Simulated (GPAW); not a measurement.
# TePt (F-43m) in GPAW: convergence with smearing width (eV)

Aim: find how far smearing width (eV) must go before the results for TePt settle, at PBE. This setting moves, with any that are tied to it; all else stays.

Program: GPAW 26.7.0. These are calculated values, not measurements. Logs are shortened: lines on timing, memory, paths and dates and some standing lists are left out, and cuts for length are marked. The log counts tension as positive stress, the text compression.

**1. Starting point**

Symmetry: F-43m, No. 216, cubic system. The conventional cell has a = 6.490 Å, b = 6.490 Å, c = 6.490 Å, α = 90.00°, β = 90.00°, γ = 90.00°. Pt (site symmetry -43m) has 4 Te at 2.81 Å as nearest neighbours. Te (site symmetry -43m) is surrounded by 4 Pt at 2.81 Å.

Measurements of this composition are mostly on another form, of space group No. 166.

**2. With smearing width (eV) 0.5**

Contents of run.py:

```python
from ase import Atoms
from ase.dft.bandgap import bandgap
from ase.io import write
from ase.units import GPa
from gpaw import GPAW, PW

atoms = Atoms(['Pt', 'Te'],
              cell=[[0.0, 3.24504255, 3.24504255],
                    [3.24504255, 0.0, 3.24504255],
                    [3.24504255, 3.24504255, 0.0]],
              scaled_positions=[[0.0, 0.0, 0.0],
                                [0.25, 0.25, 0.25]],
              pbc=True)

calc = GPAW(mode=PW(600),
            xc='PBE',
            kpts={'size': (7, 7, 7), 'gamma': True},
            occupations={'name': 'methfessel-paxton', 'order': 0, 'width': 0.5},
            nbands=22,
            convergence={'density': 1e-05, 'energy': 1e-05},
            maxiter=100,
            txt='gpaw.txt')
atoms.calc = calc
energy = atoms.get_potential_energy()
forces = atoms.get_forces()
stress = atoms.get_stress()
calc.write('gs.gpw')
write('result.traj', atoms)
print(f'Energy: {energy:.6f} eV')
print('Forces (eV/A):')
print(forces.round(4))
print('Stress (GPa):', (stress / GPa).round(3))
print('Fermi level:', round(calc.get_fermi_level(), 4), 'eV')
print(f'Gap: {bandgap(calc)[0]:.4f} eV, direct: {bandgap(calc, direct=True)[0]:.4f} eV')
```

Potentials or basis: GPAW PAW data sets (gpaw-data 1.2.1), pw.

On the command line:

```console
> OMP_NUM_THREADS=1 python run.py
```

gpaw.txt:

```text
__  _  _
 | _ |_)|_||  |
 |__||  | ||/\| - 26.7.0

Input parameters:
  mode=PW(ecut=600.0),
  convergence={'density': 1e-05, 'energy': 1e-05},
  kpts=MonkhorstPack(size=(7, 7, 7), gamma=True),
  maxiter=100,
  nbands=22,
  occupations=Occupations(name='methfessel-paxton', order=0, width=0.5),
  xc=XC(name='PBE')

Diagonalizing LCAO Hamiltonian
Converting LCAO to pw mode

            Te

       Pt

Atoms  # Å, Bohr magnetons
|   | symbol |        x |        y |        z |    initial magnetic moments |
|---|--------|----------|----------|----------|-----------------------------|
| 0 |     Pt | 0.000000 | 0.000000 | 0.000000 | ( 0.0000,  0.0000,  0.0000) |
| 1 |     Te | 1.622521 | 1.622521 | 1.622521 | ( 0.0000,  0.0000,  0.0000) |

Unit cell  # Å
| periodic |        x |        y |        z |  lengths |    angles |
|----------|----------|----------|----------|----------|-----------|
|      yes | 0.000000 | 3.245043 | 3.245043 | 4.589183 | 60.000000 |
|      yes | 3.245043 | 0.000000 | 3.245043 | 4.589183 | 60.000000 |
|      yes | 3.245043 | 3.245043 | 0.000000 | 4.589183 | 60.000000 |

Number of symmetries: 24
Symmetry operations  # r_c * U_cc + t_c -> r_c
|    | kind |            matrix            |
|----|------|------------------------------|
|  0 |  E   |  1, 0, 0,  0, 1, 0,  0, 0, 1 |
|  1 |  σ   |  1, 0, 0,  0, 0, 1,  0, 1, 0 |
|  2 |  σ   |  1, 0,-1,  0, 1,-1,  0, 0,-1 |
|  3 |  C3  |  1, 0,-1,  0, 0,-1,  0, 1,-1 |
|  4 |  C3  |  1,-1, 0,  0,-1, 1,  0,-1, 0 |
|  5 |  σ   |  1,-1, 0,  0,-1, 0,  0,-1, 1 |
|  6 |  σ   |  0, 1, 0,  1, 0, 0,  0, 0, 1 |
|  7 |  C3  |  0, 1, 0,  0, 0, 1,  1, 0, 0 |
|  8 |  C2  |  0, 1,-1,  1, 0,-1,  0, 0,-1 |
|  9 |  S4  |  0, 1,-1,  0, 0,-1,  1, 0,-1 |
| 10 |  C3  |  0, 0, 1,  1, 0, 0,  0, 1, 0 |
| 11 |  σ   |  0, 0, 1,  0, 1, 0,  1, 0, 0 |
| 12 |  S4  |  0, 0,-1,  1, 0,-1,  0, 1,-1 |
| 13 |  C3  |  0, 0,-1,  0, 1,-1,  1, 0,-1 |
| 14 |  S4  |  0,-1, 1,  1,-1, 0,  0,-1, 0 |
| 15 |  C2  |  0,-1, 1,  0,-1, 0,  1,-1, 0 |
| 16 |  C3  |  0,-1, 0,  1,-1, 0,  0,-1, 1 |
| 17 |  S4  |  0,-1, 0,  0,-1, 1,  1,-1, 0 |
| 18 |  S4  | -1, 1, 0, -1, 0, 1, -1, 0, 0 |
| 19 |  C3  | -1, 1, 0, -1, 0, 0, -1, 0, 1 |
| 20 |  C3  | -1, 0, 1, -1, 1, 0, -1, 0, 0 |
| 21 |  S4  | -1, 0, 1, -1, 0, 0, -1, 1, 0 |
| 22 |  σ   | -1, 0, 0, -1, 1, 0, -1, 0, 1 |
| 23 |  C2  | -1, 0, 0, -1, 0, 1, -1, 1, 0 |

BZ-sampling:
  Number of BZ points: 343
  Number of IBZ points: 20

  Monkhorst-Pack size: [7, 7, 7]
  Monkhorst-Pack shift: [0, 0, 0]

K-points  # in reciprocal-cell coordinates
|     |                                coordinates |     weight |
|-----|--------------------------------------------|------------|
|   0 | (  0.00000000,   0.00000000,   0.00000000) | 0.00291545 |
|   1 | (  0.14285714,   0.14285714,   0.00000000) | 0.01749271 |
|   2 | (  0.14285714,   0.14285714,   0.14285714) | 0.02332362 |
|   3 | (  0.28571429,   0.14285714,   0.14285714) | 0.03498542 |
|   4 | (  0.28571429,   0.28571429,   0.00000000) | 0.01749271 |
|   5 | (  0.28571429,   0.28571429,   0.14285714) | 0.06997085 |
|   6 | (  0.28571429,   0.28571429,   0.28571429) | 0.02332362 |
|   7 | (  0.42857143,  -0.28571429,  -0.28571429) | 0.03498542 |
|   8 | (  0.42857143,   0.28571429,  -0.42857143) | 0.13994169 |
|   9 | (  0.42857143,   0.28571429,  -0.28571429) | 0.06997085 |
| ... |                                            |            |
|  19 | (  0.42857143,   0.42857143,   0.42857143) | 0.02332362 |

Plane wave coefficients: 2293
Cutoff: 600.0 eV

Spin-components: 1 (collinear spins)
Bands:           22
Projectors:      11
Spin-degeneracy: 2
Datatype:        complex128

Parallelization:
  kpt:    1
  domain: 1
  band:   1

Density:
  Valence electrons: 22.0
  Components: 1
  Grid points: [27 27 27]
  Charge: 0.0  # |e|

Potential:
  Grid points: [27 27 27]

species:
  Pt:
    name:    Platinum
    Z:       78.0
    valence: 16
    core:    62
    charge:  0.0  # [|e|]
    compensation charges:
      type: gauss
      rc: 0.41  # [Å]
      lmax: 2
    cutoffs:
      filter: 2.26  # [Å]
      core: 2.26  # [Å]
    projectors
    | kind |    occ | energy [eV] | rcut [Å] |
    |------|--------|-------------|----------|
    |   6s |  1.000 |      -5.628 |    1.307 |
    |   5p |  6.000 |     -56.051 |    1.371 |
    |   6p |  0.000 |      -0.845 |    1.371 |
    |   5d |  9.000 |      -6.153 |    1.307 |
    |    s |        |      21.583 |    1.307 |
    |    d |        |      21.058 |    1.307 |

    Using partial waves for Pt as LCAO basis

  Te:
    name:    Tellurium
    Z:       52.0
    valence: 6
    core:    46
    charge:  0.0  # [|e|]
    compensation charges:
      type: gauss
      rc: 0.36  # [Å]
      lmax: 2
    cutoffs:
      filter: 2.09  # [Å]
      core: 3.17  # [Å]
    projectors
    | kind |    occ | energy [eV] | rcut [Å] |
    |------|--------|-------------|----------|
    |   5s |  2.000 |     -15.089 |    1.180 |
    |   5p |  4.000 |      -5.955 |    1.196 |
    |    s |        |      12.123 |    1.180 |
    |    p |        |      21.256 |    1.196 |
    |    d |        |       0.000 |    1.238 |

    Using partial waves for Te as LCAO basis

Reference energy: -685166.046201  # eV

eigensolver:
  PPCG
  Converge bands: occupied
  niter=2

density mixing:
  MSR1-Mixer
  Pratt-step length: 0.05
  Maximum mixing coefficient: 0.75
  Old densities: 10
  SVD Regularization: 0.005
  Good broyden scale: 1.0
  Trust region scale: 1.0
  Backstep threshold: 4.0
  History deletion threshold: 6.0
  Fourier metric: weight=20.0, sigma=0.015

occupation numbers:
  Methfessel-Paxton:
    width: 0.5000  # eV
    order: 0

poisson solver:
  ecut: 4800.0  # eV

xc functional:
  name: PBE with 2 nearest neighbor stencil

convergence criteria:
- Maximum integral of absolute [dens]ity change: 1e-05 electrons / valence electron
- Maximum [total energy] change in last 3 cyles: 1e-05 eV / valence electron
- Maximum integral of absolute [eigenst]ate change: 4e-08 eV^2 / valence electron
maximum number of iterations: 100

SCF iterations
|iter     | |      energy | eigst |  dens |
|---------|-|-------------|-------|-------|
|iter:   1| |   -9.456792 | +0.09 |       |
|iter:   2| |   -9.425039 | -2.11 | -1.27 |
|iter:   3| |   -9.303275 | -2.30 | -1.31 |
|iter:   4| |   -9.299489 | -3.07 | -1.81 |
|iter:   5| |   -9.300841 | -3.66 | -2.29 |
|iter:   6| |   -9.300213 | -4.66 | -2.69 |
|iter:   7| |   -9.300245 | -5.90 | -3.30 |
|iter:   8| |   -9.300234c| -6.40 | -3.73 |
|iter:   9| |   -9.300232c| -8.08c| -4.71 |
|iter:  10| |   -9.300230c| -7.92c| -5.07c|

Converged in 10 steps
Energy contributions relative to reference atoms: (reference = -685166.046201)

Energy contributions:
  Kinetic:         -22.639735
  Coulomb:          17.864869
  Zero:             -0.453332
  External:          0.000000
  Xc:               -3.940134
  Entropy:          -0.263798
  Spinorbit:         0.000000
  ----------------------------
  Free energy:      -9.432129
  Extrapolated:     -9.300230

dipole moment: (-26.788377, -26.788377, -26.788377)  # |e|*Ang

Fermi level: 3.751
Eigenvalues  # (at kpt = [0.000, 0.000, 0.000])
| band index |      eig [eV] | occ [0-2] |
|------------|---------------|-----------|
|          0 |       -48.125 |     2.000 |
|          1 |       -48.125 |     2.000 |
|          2 |       -48.125 |     2.000 |
|          3 |        -7.847 |     2.000 |
|          4 |         0.031 |     2.000 |
|          5 |         0.031 |     2.000 |
[... 9 lines left out ...]
|         15 |         9.314 |     0.000 |
|         16 |        11.702 |     0.000 |
|        ... |               |           |
|         21 |        14.636 |     0.000 |

No gap
No difference between direct/indirect transitions

Forces  # eV/Ang
|        x |        y |        z |
|----------|----------|----------|
|  0.00000 | -0.00000 | -0.00000 |  # Pt   0
| -0.00000 | -0.00000 |  0.00000 |  # Te   1

Stress tensor  # eV/Ang^3
|         x |         y |         z |
|-----------|-----------|-----------|
|  0.063302 |  0.000000 | -0.000000 |
|  0.000000 |  0.063302 | -0.000000 |
| -0.000000 | -0.000000 |  0.063302 |

# Writing to gs.gpw (mode='')
```

Run time: 23 s. Hardware: 1 thread of Arm Neoverse V1, shared host; peak memory 0.17 GiB.

What came out:

* Free energy: -9.4321 eV
* Pressure: -10.1 GPa
* Band gap on the k mesh: none (metal or under the smearing width)

**3. With smearing width (eV) 0.3**

run.py, as its differences from that of step 2:

```diff
@@ -17,3 +17,3 @@
             kpts={'size': (7, 7, 7), 'gamma': True},
-            occupations={'name': 'methfessel-paxton', 'order': 0, 'width': 0.5},
+            occupations={'name': 'methfessel-paxton', 'order': 0, 'width': 0.3},
             nbands=22,
```

Potentials or basis: GPAW PAW data sets (gpaw-data 1.2.1), pw.

On the command line:

```console
> OMP_NUM_THREADS=1 python run.py
```

It took 23 s on 1 thread of Arm Neoverse V1, shared host; peak memory 0.17 GiB.

Results:

```yaml
Free_energy: -9.3467 eV
Pressure: -10.5 GPa
Band_gap_on_the_k_mesh: none (metal or under the smearing width)
```

**4. With smearing width (eV) 0.2**

run.py, as its differences from that of step 3:

```diff
@@ -17,3 +17,3 @@
             kpts={'size': (7, 7, 7), 'gamma': True},
-            occupations={'name': 'methfessel-paxton', 'order': 0, 'width': 0.3},
+            occupations={'name': 'methfessel-paxton', 'order': 0, 'width': 0.2},
             nbands=22,
```

On the command line:

```console
> OMP_NUM_THREADS=1 python run.py
```

Wall time 23 s (1 thread of Arm Neoverse V1, shared host); peak memory 0.17 GiB.

It converged, with:

```
Free energy            : -9.3200 eV
Pressure               : -10.6 GPa
Band gap on the k mesh : none (metal or under the smearing width)
```

**5. With smearing width (eV) 0.15**

run.py, as its differences from that of step 4:

```diff
@@ -17,3 +17,3 @@
             kpts={'size': (7, 7, 7), 'gamma': True},
-            occupations={'name': 'methfessel-paxton', 'order': 0, 'width': 0.2},
+            occupations={'name': 'methfessel-paxton', 'order': 0, 'width': 0.15},
             nbands=22,
```

On the command line:

```console
> OMP_NUM_THREADS=1 python run.py
```

Wall time 23 s (1 thread of Arm Neoverse V1, shared host); peak memory 0.17 GiB.

The run converged. Its results:

| Item | Value |
| --- | --- |
| Free energy | -9.3107 eV |
| Pressure | -10.6 GPa |
| Band gap on the k mesh | none (metal or under the smearing width) |

**6. With smearing width (eV) 0.1**

run.py, as its differences from that of step 5:

```diff
@@ -17,3 +17,3 @@
             kpts={'size': (7, 7, 7), 'gamma': True},
-            occupations={'name': 'methfessel-paxton', 'order': 0, 'width': 0.15},
+            occupations={'name': 'methfessel-paxton', 'order': 0, 'width': 0.1},
             nbands=22,
```

Potentials or basis: GPAW PAW data sets (gpaw-data 1.2.1), pw.

On the command line:

```console
> OMP_NUM_THREADS=1 python run.py
```

It took 23 s on 1 thread of Arm Neoverse V1, shared host; peak memory 0.17 GiB.

Results (log left out):

```yaml
Free_energy: -9.3040 eV
Pressure: -10.6 GPa
Band_gap_on_the_k_mesh: none (metal or under the smearing width)
```

**7. With smearing width (eV) 0.05**

run.py, as its differences from that of step 6:

```diff
@@ -17,3 +17,3 @@
             kpts={'size': (7, 7, 7), 'gamma': True},
-            occupations={'name': 'methfessel-paxton', 'order': 0, 'width': 0.1},
+            occupations={'name': 'methfessel-paxton', 'order': 0, 'width': 0.05},
             nbands=22,
```

On the command line:

```console
> OMP_NUM_THREADS=1 python run.py
```

Wall time 23 s (1 thread of Arm Neoverse V1, shared host); peak memory 0.17 GiB.

It converged, with:

- Free energy: -9.3006 eV
- Pressure: -10.7 GPa
- Band gap on the k mesh: none (metal or under the smearing width)

**8. With smearing width (eV) 0.025**

run.py, as its differences from that of step 7:

```diff
@@ -17,3 +17,3 @@
             kpts={'size': (7, 7, 7), 'gamma': True},
-            occupations={'name': 'methfessel-paxton', 'order': 0, 'width': 0.05},
+            occupations={'name': 'methfessel-paxton', 'order': 0, 'width': 0.025},
             nbands=22,
```

On the command line:

```console
> OMP_NUM_THREADS=1 python run.py
```

Run time: 23 s. Hardware: 1 thread of Arm Neoverse V1, shared host; peak memory 0.17 GiB.

The run converged. Its results:

```
Free energy            : -9.3001 eV
Pressure               : -10.7 GPa
Band gap on the k mesh : none (metal or under the smearing width)
```

**9. With smearing width (eV) 0.01**

run.py, as its differences from that of step 8:

```diff
@@ -17,3 +17,3 @@
             kpts={'size': (7, 7, 7), 'gamma': True},
-            occupations={'name': 'methfessel-paxton', 'order': 0, 'width': 0.025},
+            occupations={'name': 'methfessel-paxton', 'order': 0, 'width': 0.01},
             nbands=22,
```

Potentials or basis: GPAW PAW data sets (gpaw-data 1.2.1), pw.

On the command line:

```console
> OMP_NUM_THREADS=1 python run.py
```

It took 22 s on 1 thread of Arm Neoverse V1, shared host; peak memory 0.17 GiB.

The run converged. Its results:

- Free energy: -9.2999 eV
- Pressure: -10.7 GPa
- Band gap on the k mesh: none (metal or under the smearing width)

**10. Summary**

```
smearing width (eV)  energy less the tightest run, at zero smearing (meV/atom)  pressure (GPa)  SCF cycles  CPU time (s)  peak memory (GiB)
                0.5                                                      -0.22          -10.14          10            23               0.17
                0.3                                                       0.69          -10.45          10            23               0.17
                0.2                                                       0.51          -10.57          10            23               0.17
               0.15                                                       0.58          -10.61          10            23               0.17
                0.1                                                       0.50          -10.64          10            23               0.17
               0.05                                                      -0.01          -10.65          10            23               0.17
              0.025                                                      -0.06          -10.66          10            23               0.17
               0.01                                                       0.00          -10.66          10            22               0.17
```

Against the tightest run, the energy stays within 1 meV/atom from 0.5 on; the pressure stays within 0.1 GPa from 0.2 on. Narrower smearing needs a denser k mesh, so at a fixed mesh the narrowest width isn't the most accurate. The tightest run that finished is the yardstick and may itself not be fully converged.
